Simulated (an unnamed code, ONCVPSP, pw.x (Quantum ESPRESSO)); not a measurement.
**pw.x on bcc Os: one setting changed**

Potential: optimised norm-conserving Vanderbilt (ONCV), ONCVPSP 4.0.1.1 (patched build), PBE; core [Kr] 4d10 4f14, reference 5s2 5p6 5d6 6s2; waves: 5s+6s: rc 1.50 bohr, ncon 3, nbas 7, qcut 7.4 1/bohr, 2 projectors; 5p: rc 1.60 bohr, ncon 4, nbas 8, qcut 6.6 1/bohr, 2 projectors, debl 0.7 Ha; 5d: rc 2.45 bohr, ncon 4, nbas 9, qcut 5.5 1/bohr, 1 projector; local part: polynomial inside 1.40 bohr (lpopt 5, dvloc0 6 Ha); core correction: Teter function, fcfact 1.75, rcfact 1.35. In the p channel the program set the typed energies aside and used -1.868, 0.250 Ha.

The reference run (k-mesh 15³, cutoffs 60/240 Ry, Fermi–Dirac 0.01 Ry, mixing_beta 0.4, conv_thr 1e-9, no spin) gives -0.90 GPa at 14.794 Å³/atom, where all-electron LAPW gives -0.02 GPa. This run, with its own iteration cap, changes ecutwfc (ecutrho with it) to 3, a wrong or extreme entry chosen on purpose.

```
&control
  calculation='scf', prefix='x', pseudo_dir='./', outdir='./tmp', tstress=.true., disk_io='none'
/
&system
  ibrav=0, nat=1, ntyp=1, ecutwfc=3, ecutrho=12, nbnd=16,
  occupations='smearing', smearing='fd', degauss=0.01
/
&electrons
  conv_thr=1e-09, mixing_beta=0.4, electron_maxstep=70
/
ATOMIC_SPECIES
Os 1.0 Os.UPF
CELL_PARAMETERS angstrom
  -1.54647133 1.54647133 1.54647133
  1.54647133 -1.54647133 1.54647133
  1.54647133 1.54647133 -1.54647133
ATOMIC_POSITIONS crystal
Os 0.0000 0.0000 0.0000
K_POINTS automatic
15 15 15 0 0 0
```

```bash
pw.x < Os.scf.in > Os.scf.out
```

**Question.** How does the run end?

**Answer.** It stops with "memory_report: more bands than PWs!".

```
Message from routine setup:
     using ibrav=0 with symmetry is DISCOURAGED, use correct ibrav instead
     lattice parameter (alat)  =       5.0618  a.u.
     unit-cell volume          =      99.8349 (a.u.)^3
     number of electrons       =        16.00
     number of Kohn-Sham states=           16
     kinetic-energy cutoff     =       3.0000  Ry
     charge density cutoff     =      12.0000  Ry
     scf convergence threshold =      1.0E-09
     Exchange-correlation= PBE
     number of k points=   120  Fermi-Dirac smearing, width (Ry)=  0.0100
     Error in routine memory_report (1):
     more bands than PWs!
```

One of the runs behind this, made with ONCVPSP, took 4.1 s on one thread of Arm Neoverse V2. The command was `oncvpsp.x < Os.dat > Os.out`. The host was shared with other jobs. The version of Quantum ESPRESSO was 7.5.
